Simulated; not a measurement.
BBi, GaBi, InBi: one prototype (honeycomb monolayer), with B, Ga, In on the same site. Each was relaxed with r2SCAN in a plane-wave code, and the gaps are read on those cells (d direct, i indirect). No spin polarisation and no zero-point or thermal terms; whether a cell exists isn't addressed.

```tsv
compound	a (Å)	gap, PBE (eV)	gap, r2SCAN (eV)	gap, HSE06 (eV)
GaBi	4.460	0.16 d (Γ)	0.44 d (Γ)	0.68 d (Γ)
InBi	4.749	0.19 d (Γ)	0.45 d (Γ)	0.65 d (Γ)
```

(1) Fill in the row for BBi.

Answers

(1)
```
compound  a (Å)  gap, PBE (eV)  gap, r2SCAN (eV)  gap, HSE06 (eV)
     BBi  3.855     0.50 d (K)        0.65 d (K)       0.85 d (K)
```
B has 3 Bi at 2.28 Å; Bi has 3 B at 2.28 Å.

Spin-orbit coupling is left out; in compounds of Pb, Bi, Tl or Hg it can lower a gap by up to about 1 eV, split its edges or invert the bands.

The meshes of the hybrids are coarse, so their gaps aren't converged to the digits shown.

Time and hardware: 15 timed runs behind this (inputs of 2 atoms) took 6.1 to 63 s of wall time each (median 12 s), on 2 threads of AMD EPYC 7R13 (Zen 3), plus one NVIDIA H100 GPU for 9 of the runs. The hosts were shared with other jobs. The program was a development build.
